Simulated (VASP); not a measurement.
AgBr in VASP 6.6.1, single-point calculation

INCAR

```
IBRION = -1
ENCUT = 520
LWAVE = .FALSE.
GGA = PE
NELM = 53
SIGMA = 0.02
NBANDS = 16
NSW = 0
IVDW = 20
LREAL = .FALSE.
LCHARG = .FALSE.
ISIF = 2
EDIFF = 1E-7
LASPH = .FALSE.
PREC = Accurate
ISMEAR = -1
```

KPOINTS

```
KPOINTS created by Atomic Simulation Environment
0
Gamma
8 8 8
0 0 0
```

POSCAR

```
Ag Br
 1.0000000000000000
     0.0000000000000000    2.9361243562000001    2.9361243562000001
     2.9361243562000001    0.0000000000000000    2.9361243562000001
     2.9361243562000001    2.9361243562000001    0.0000000000000000
 Ag  Br
   1   1
Cartesian
  0.0000000000000000  0.0000000000000000  0.0000000000000000
  2.9361243562000001  2.9361243562000001  2.9361243562000001
```

The recommended PBE PAW datasets give the neutral cell 18 valence electrons.

Command

```
mpirun -np 1 vasp_std
```

OSZICAR

```
N       E                     dE             d eps       ncg     rms          rms(c)
DAV:   1     0.984544858207E+02    0.98454E+02   -0.82881E+03   936   0.990E+02
DAV:   2    -0.148158755548E+01   -0.99936E+02   -0.92428E+02  1160   0.214E+02
DAV:   3    -0.510218528691E+01   -0.36206E+01   -0.36134E+01  1144   0.424E+01
DAV:   4    -0.512247402722E+01   -0.20289E-01   -0.20288E-01  1128   0.342E+00
DAV:   5    -0.512268261609E+01   -0.20859E-03   -0.20859E-03  1168   0.337E-01    0.494E+00
DAV:   6    -0.500281928096E+01    0.11986E+00   -0.18092E-01  1160   0.597E+00    0.328E+00
DAV:   7    -0.499838773232E+01    0.44315E-02   -0.63622E-02  1024   0.166E+00    0.143E+00
DAV:   8    -0.499847044889E+01   -0.82717E-04   -0.44162E-03  1080   0.662E-01    0.262E-01
DAV:   9    -0.499853306237E+01   -0.62613E-04   -0.49752E-04  1104   0.250E-01    0.368E-02
DAV:  10    -0.499856201463E+01   -0.28952E-04   -0.48488E-05  1168   0.880E-02    0.231E-02
DAV:  11    -0.499856862037E+01   -0.66057E-05   -0.14162E-05  1056   0.295E-02    0.619E-03
DAV:  12    -0.499856840217E+01    0.21820E-06   -0.10959E-06  1120   0.922E-03    0.234E-03
DAV:  13    -0.499856837359E+01    0.28581E-07   -0.18725E-07  1064   0.345E-03
   1 F= -.54807667E+01 E0= -.54807667E+01  d E =-.281456E-09
```

From OUTCAR

```
k-points           NKPTS =     29   k-points in BZ     NKDIM =     29   number of bands    NBANDS=     16

   NELECT =      18.0000    total number of electrons

   dimension x,y,z NGX =    32 NGY =   32 NGZ =   32
   dimension x,y,z NGXF=    64 NGYF=   64 NGZF=   64

  energy-cutoff  :      520.00
  volume of cell :       50.62
      direct lattice vectors                 reciprocal lattice vectors
     0.000000000  2.936124356  2.936124356    -0.170292515  0.170292515  0.170292515
     2.936124356  0.000000000  2.936124356     0.170292515 -0.170292515  0.170292515
     2.936124356  2.936124356  0.000000000     0.170292515  0.170292515 -0.170292515

 k-points in reciprocal lattice and weights: KPOINTS created by Atomic Simulation Env
   0.00000000  0.00000000  0.00000000       0.002
   0.12500000  0.00000000  0.00000000       0.016
   0.25000000  0.00000000  0.00000000       0.016
   0.37500000  0.00000000  0.00000000       0.016
   0.50000000  0.00000000  0.00000000       0.008
   0.12500000  0.12500000  0.00000000       0.012
   0.25000000  0.12500000  0.00000000       0.047
   0.37500000  0.12500000  0.00000000       0.047
   ...

 E-fermi :   3.1836

 k-point     1 :       0.0000    0.0000    0.0000
  band No.  band energies     occupation
      1     -11.8457      2.00000
      2       0.2866      2.00000
      3       0.2866      2.00000
      4       0.2866      2.00000
      5       0.2871      2.00000
      6       0.2871      2.00000
      7       1.1187      2.00000
      8       1.1187      2.00000
      9       1.1187      2.00000
     10       3.5075      0.00000
     11      12.7441      0.00000
     12      12.7441      0.00000
     13      12.7441      0.00000
     14      14.0947      0.00000
     15      14.3190      0.00000
     16      14.3190      0.00000

 k-point     2 :       0.1250    0.0000    0.0000
  band No.  band energies     occupation
      1     -11.7958      2.00000
      2      -0.0617      2.00000
      3      -0.0617      2.00000
      4      -0.0091      2.00000
      5       0.3229      2.00000
      6       0.3229      2.00000
      7       0.7681      2.00000
      8       1.5258      2.00000
      9       1.5258      2.00000
     10       4.3055      0.00000
     11      11.4330      0.00000
     12      12.3377      0.00000
     13      12.3377      0.00000
     14      13.6418      0.00000
     15      13.6418      0.00000
     16      14.0103      0.00000

 k-point     3 :       0.2500    0.0000    0.0000
  band No.  band energies     occupation
      1     -11.6711      2.00000
      2      -0.9061      2.00000
      3      -0.5242      2.00000
      4      -0.5242      2.00000
      5       0.4122      2.00000
      6       0.4122      2.00000
      7       0.7183      2.00000
      8       2.1402      2.00000
      9       2.1402      2.00000
     10       5.6200      0.00000
     11       9.9669      0.00000
     12      11.0617      0.00000
     13      11.0617      0.00000
     14      13.8329      0.00000
     15      14.1250      0.00000
     16      14.1250      0.00000

 ...

  Total      -0.78914    -0.78914    -0.78914     0.00000     0.00000    -0.00000
  in kB     -24.97530   -24.97530   -24.97530     0.00000     0.00000    -0.00000
  external pressure =      -24.98 kB  Pullay stress =        0.00 kB

 POSITION                                       TOTAL-FORCE (eV/Angst)
 -----------------------------------------------------------------------------------
      0.00000      0.00000      0.00000         0.000000     -0.000000     -0.000000
      2.93612      2.93612      2.93612        -0.000000      0.000000      0.000000
 -----------------------------------------------------------------------------------
    total drift:                                0.000000     -0.000000     -0.000000

  FREE ENERGIE OF THE ION-ELECTRON SYSTEM (eV)
  ---------------------------------------------------
  free  energy   TOTEN  =        -5.4807666997 eV

  energy  without entropy=       -5.4807666994  energy(sigma->0) =       -5.48076670
```

It converged. Results: gap between bands v and c on the k mesh 0.69 eV; least direct gap on the k mesh 2.39 eV; pressure -2.5 GPa. Band v is the last that the valence electrons fill when counted band by band, and c is the next.

On sound settings PBE gives a gap of 0.69 eV on its mesh and a pressure of -0.6 GPa for the intended cell.

The run took about 11 s on one core of a shared host (Intel Xeon 6975P-C) and held 0.17 GiB at most.
